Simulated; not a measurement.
The calculation used DFT PBE, scalar-relativistic, plane waves, PAW. Settings: cutoff 420 eV, Γ-centred meshes spaced at most about 0.3 Å⁻¹, and about 0.25 Å⁻¹ or finer for metals (2π included), Gaussian smearing. No spin polarisation.

Each guess is relaxed in cell and atoms at zero pressure, on a coarse mesh first where it starts far from rest and then on a converged one. The steps can't lower the symmetry of the start, but it can rise. Energies are static (0 K, no zero-point motion).

Two unrelaxed guesses for Sn2TeO2:

A.

```
Sn Te O
1.0
    -2.24609    2.24609    5.31057
     2.24609   -2.24609    5.31057
     2.24609    2.24609   -5.31057
Sn Te O
2 1 2
Direct
  0.63281 0.63281 0.00000
  0.36719 0.36719 0.00000
  0.00000 0.00000 0.00000
  0.25000 0.75000 0.50000
  0.75000 0.25000 0.50000
```

B.

```
Sn Te O
1.0
     4.46692    0.00000    0.00000
    -2.23346    3.86846    0.00000
     0.00000    0.00000    7.48722
Sn Te O
2 1 2
Direct
  0.33333 0.66667 0.26000
  0.66667 0.33333 0.74000
  0.00000 0.00000 0.00000
  0.33333 0.66667 0.62000
  0.66667 0.33333 0.38000
```

Task: Which guess leads to the lower structure, and by how much?

Result: A ends lower, by 137 meV/atom. A: I4/mmm at 21.4 Å³/atom → I4/mmm at 18.7 Å³/atom; B: P-3m1 at 25.9 Å³/atom → P-3m1 at 19.4 Å³/atom. Counting O or Te atoms around Sn (for each partner element, those within 1.25 times its shortest distance or 1.15 times the sum of covalent radii, where it is the nearest in units of that sum or under 1.3), the end of A has Sn 8 and the end of B has Sn 7. End of A. Conventional cell: a = 3.798 Å, c = 12.946 Å. Sn is surrounded by 4 O at 2.25 Å and 4 Te at 3.37 Å; Te is surrounded by 8 Sn at 3.37 Å, 8 O at 3.75 Å and 4 Te at 3.80 Å; around O lie 4 Sn at 2.25 Å, 4 O at 2.69 Å and 4 Te at 3.75 Å. End of B. Conventional cell: a = 4.081 Å, c = 6.738 Å. Around Sn lie 1 O at 2.11 Å, 3 O at 2.43 Å and 3 Te at 3.10 Å; Te is surrounded by 6 Sn at 3.10 Å and 6 O at 3.52 Å; O is surrounded by 1 Sn at 2.11 Å, 3 Sn at 2.43 Å, 3 O at 2.79 Å and 3 Te at 3.52 Å.

Ends held by symmetry can be saddle points. These runs have no spin–orbit coupling, which can matter for Te.
